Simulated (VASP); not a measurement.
RbCrCl3:

```
Rb Cr Cl
1.0
     5.23756    0.00000    0.00000
     0.00000    5.23756    0.00000
     0.00000    0.00000    5.23756
Rb Cr Cl
1 1 3
Cartesian
  0.0000 0.0000 0.0000
  2.6188 2.6188 2.6188
  2.6188 0.0000 0.0000
  0.0000 2.6188 0.0000
  0.0000 0.0000 2.6188
```

The cell was built by a generator and needn't be a form met in nature.

* Program: VASP 6.6.1
* Task: relaxation of cell and atoms
* Functional: PBE
* Potentials or basis: VASP PAW PBE potentials, release 64 (Rb_sv, Cr_pv, Cl)
* Cutoff: 600 eV
* k mesh: 5 × 5 × 5
* Occupations: gaussian, width 0.05 eV
* Spin: collinear spin, ferromagnetic start
* Starting moments: [0.0, 3.0, 0.0, 0.0, 0.0] μB

At the start: pressure 8.9 GPa; volume 28.74 Å³/atom.

Task: How do energy, volume and symmetry change on relaxing?

Result: Over 6 steps the energy falls by 236.7 meV/atom and the volume is 40.89 Å³/atom (+42.3 %); space group Pm-3m (No. 221, to 0.05 Å); moment 4.00 μB per cell.

The path:
```csv
step,energy change (eV),largest force (eV/Å),pressure (GPa),volume (Å³)
1,0.0000,0.0000,8.89,143.68
2,-1.0233,0.0000,1.84,179.47
3,-1.1622,0.0000,0.63,193.18
4,-1.1413,0.0000,-0.66,222.68
5,-1.1828,0.0000,-0.09,206.23
6,-1.1834,0.0000,-0.01,204.44
```

Final structure:
```
CELL_PARAMETERS angstrom
5.89095 0.00000 0.00000
0.00000 5.89095 0.00000
0.00000 0.00000 5.89095
ATOMIC_POSITIONS crystal
Rb 0.00000 0.00000 0.00000
Cr 0.50000 0.50000 0.50000
Cl 0.50000 0.00000 0.00000
Cl 0.00000 0.50000 0.00000
Cl 0.00000 0.00000 0.50000
```

Caveat: the volume moved by over 15 % at a fixed basis, so the end points are rough; a cell with one magnetic atom can't hold antiferromagnetic order, which such compounds often take.

The PBE cell relaxation behind this (5 atoms in its input) needed 22 min of wall time on one MPI rank of Intel Xeon Platinum 8375C (Ice Lake). Launch command: `mpirun -np 1 vasp_std > vasp.out`. The host was shared with other jobs, which can slow a run.
